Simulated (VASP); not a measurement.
Runs of VASP 6.6.1 on SiP2. Symmetry: P-3m1, No. 164, trigonal system. The conventional cell has a = 3.462 Å, b = 3.462 Å, c = 14.218 Å, α = 90.00°, β = 90.00°, γ = 120.00°. Si (site symmetry 3m) has 3 P at 2.25 Å and 1 Si at 2.35 Å as nearest neighbours. P (site symmetry 3m) is surrounded by 3 P at 2.33 Å. Around P (site symmetry 3m) lie 3 Si at 2.25 Å. The cell was built by a generator and needn't be a form met in nature.

```tsv
task	level	cell	k mesh	smearing	k mesh for the DOS	occupations for the DOS	gap on the mesh (eV)	pressure (GPa)	relaxed volume (Å³/atom)	largest force (eV/Å)
relaxation of cell and atoms	PBE	relaxed	8 × 8 × 2	gaussian 0.03 eV	-	-	1.15	0.0	(b)	-
relaxation of cell and atoms	PBE	relaxed	5 × 5 × 4	gaussian 0.03 eV	-	-	(a)	0.0	21.73	-
relaxation of cell and atoms	PBE	relaxed	7 × 5 × 9	gaussian 0.1 eV	-	-	none	0.0	16.21	-
single point	r2SCAN	Pnnm, 16.21 Å³/atom	7 × 5 × 9	gaussian 0.1 eV	-	-	none	-1.7	-	0.15
single point	r2SCAN	P-42_1m, 21.73 Å³/atom	5 × 5 × 4	gaussian 0.03 eV	-	-	1.59	-1.8	-	0.23
single point	r2SCAN	P-3m1, 24.59 Å³/atom	8 × 8 × 2	gaussian 0.03 eV	-	-	1.37	(c)	-	0.31
```

Alike in all rows: potentials or basis VASP PAW PBE potentials, release 64 (Si, P); no spin polarisation; cutoff (eV) 520.

**Question.** Fill in the values left out.

**Answer.** (a) 1.38; (b) 24.59; (c) -1.4.

Caveats: the PAW data sets were made with another functional, which shifts forces and pressure a little (some runs); this functional lacks dispersion, which binds the layers, so the pressure and a relaxed spacing across them are unreliable (some runs); an odd mesh through Γ misses points on the zone boundary, where band edges often lie (some runs).

A gap of «none» marks a metal or a gap under the smearing width.

Wall times with 6 atoms in the input: PBE cell relaxation (3 runs), 27 s to 1.8 min each; r2SCAN single point (3 runs), 44 s to 1.8 min each. They ran on 8 MPI ranks of AMD EPYC 7R13 (Zen 3). Launch command: `mpirun -np 8 vasp_std > vasp.out`. The times give a sense of scale, and aren't a controlled comparison. The hosts were shared with other jobs, which can slow a run.
